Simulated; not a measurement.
**Li started on a F site next to F started in the widest void in rocksalt LiF, 65 atoms, charge +1**

All numbers come from an electronic-structure code (PAW, plane waves, no spin–orbit coupling) at the single k point (¼, ¼, ¼) without its symmetry partners. The atoms were relaxed with PBEsol in a fixed cell; other functionals are single points on those atoms unless said otherwise. The valence top and gap of the host come from its small cell on a dense mesh, with the band extrema sought between the mesh points, lined up by the mean potential, PBEsol gap 9.05 eV, HSE06 gap 11.54 eV. The charge correction uses an assumed dielectric constant of 9.0.

Relaxed structure:

```cif
data_structure
_symmetry_space_group_name_H-M 'P 1'
_symmetry_Int_Tables_number 1
_cell_length_a 8.0152
_cell_length_b 8.0152
_cell_length_c 8.0152
_cell_angle_alpha 90.000
_cell_angle_beta 90.000
_cell_angle_gamma 90.000
_cell_volume 514.92
loop_
_atom_site_label
_atom_site_type_symbol
_atom_site_fract_x
_atom_site_fract_y
_atom_site_fract_z
_atom_site_occupancy
F1 F 0.26146 0.00638 0.00826 1
F2 F 0.26750 0.01013 0.51732 1
F3 F 0.26702 0.50416 0.00959 1
F4 F 0.72743 0.05790 0.97727 1
F5 F 0.75841 0.00637 0.51126 1
F6 F 0.75911 0.51404 0.00897 1
F7 F 0.75972 0.50417 0.51685 1
F8 F 0.01044 0.26251 0.01196 1
F9 F 0.02189 0.27999 0.52063 1
F10 F 0.04729 0.72645 0.97312 1
F11 F 0.01485 0.75574 0.50719 1
F12 F 0.49795 0.27094 0.00880 1
F13 F 0.50613 0.26421 0.51021 1
F14 F 0.51135 0.75965 0.01088 1
F15 F 0.49631 0.75121 0.51566 1
F16 F 0.88846 0.89345 0.13829 1
F17 F 0.01300 0.00772 0.75488 1
F18 F 0.01651 0.51574 0.26633 1
F19 F 0.01706 0.50572 0.74891 1
F20 F 0.50503 0.00773 0.26282 1
F21 F 0.50365 0.00965 0.75349 1
F22 F 0.49909 0.50572 0.26688 1
F23 F 0.50499 0.51016 0.75483 1
F24 F 0.27083 0.27999 0.27171 1
F25 F 0.26042 0.26421 0.75596 1
F26 F 0.25740 0.75574 0.26467 1
F27 F 0.26586 0.75121 0.74614 1
F28 F 0.76210 0.26252 0.26027 1
F29 F 0.75895 0.27094 0.74779 1
F30 F 0.72327 0.72646 0.29711 1
F31 F 0.76103 0.75966 0.76119 1
F32 F 0.04735 0.06294 0.29719 1
Li1 Li 0.03836 0.28741 0.28820 1
Li2 Li 0.03765 0.95311 0.97686 1
Li3 Li 0.00979 0.01342 0.51511 1
Li4 Li 0.00934 0.50419 0.00498 1
Li5 Li 0.98557 0.51325 0.51346 1
Li6 Li 0.50589 0.01521 0.00515 1
Li7 Li 0.50810 0.01080 0.51503 1
Li8 Li 0.50914 0.51220 0.00986 1
Li9 Li 0.53231 0.50872 0.50969 1
Li10 Li 0.25814 0.25737 0.01053 1
Li11 Li 0.26283 0.23742 0.51266 1
Li12 Li 0.27317 0.75287 0.00362 1
Li13 Li 0.26056 0.78406 0.51040 1
Li14 Li 0.73193 0.28298 0.98176 1
Li15 Li 0.76071 0.25737 0.50799 1
Li16 Li 0.75720 0.75811 0.00702 1
Li17 Li 0.75378 0.75286 0.52302 1
Li18 Li 0.26525 0.01342 0.25964 1
Li19 Li 0.26519 0.01079 0.75793 1
Li20 Li 0.26363 0.51324 0.23542 1
Li21 Li 0.25985 0.50873 0.78214 1
Li22 Li 0.72702 0.95311 0.28748 1
Li23 Li 0.75532 0.01520 0.75571 1
Li24 Li 0.75516 0.50419 0.25918 1
Li25 Li 0.76003 0.51220 0.75898 1
Li26 Li 0.88766 0.11474 0.13750 1
Li27 Li 0.00986 0.26105 0.76077 1
Li28 Li 0.01378 0.75354 0.26360 1
Li29 Li 0.01609 0.74751 0.74672 1
Li30 Li 0.51094 0.26105 0.25969 1
Li31 Li 0.50581 0.26133 0.75563 1
Li32 Li 0.49690 0.74751 0.26593 1
Li33 Li 0.50814 0.75988 0.75796 1
```

Chemical potentials μ are those of reference phases of the elements at zero temperature by the same functional (the usual solids, diamond for C, grey Sn, and the molecules H2, N2, O2, F2, Cl2, Br2 and S8).

```tsv
functional	E(defect) − E(host) − Σ nμ + q·E_VBM (eV)	monopole (eV)	alignment (eV)	formation energy at E_F = VBM (eV)	moment (μB)	wall time, shared host
PBEsol	-1.06	0.28	-0.13	-0.91	0 (no spin)	20 s on NVIDIA GB300 (relaxation)
```

**Question.** Estimate the formation energy and moment that HSE06 gives on these atoms.

**Answer.** -2.42 eV at E_F = VBM (-2.58 eV before the monopole term 0.28 eV and the alignment -0.12 eV), moment 0 (no spin).

**Question.** How does the monopole term follow by hand for this cubic cell?

**Answer.** q²·α·e²/(4πε₀)/(2εL) with the Madelung constant α = 2.837 and e²/4πε₀ = 14.40 eV·Å: 1 × 2.837 × 14.40 / (2 × 9.0 × 8.015) = 0.28 eV.

HSE06 one-electron levels near the gap (the ten most localised at most), from the host's valence top, not corrected for the charge's images:

```
level (eV)  spin  filling  atoms sharing it  element of the atom with most weight
      0.05  both     2.00              18.6                                     F
      0.07  both     2.00              19.3                                     F
      0.30  both     2.00              13.0                                     F
      0.33  both     2.00               9.0                                     F
      0.42  both     2.00              14.3                                     F
      0.44  both     2.00              11.2                                     F
      1.11  both     2.00               5.3                                     F
      1.19  both     2.00               6.4                                     F
      1.28  both     2.00               4.4                                     F
      9.89  both     0.00              12.1                                    Li
```

All elements are taken at their own reference at once; growth conditions shift these energies, within the limits that competing phases set.

One k point and a cell of this size can leave errors of several tenths of an eV in such numbers.
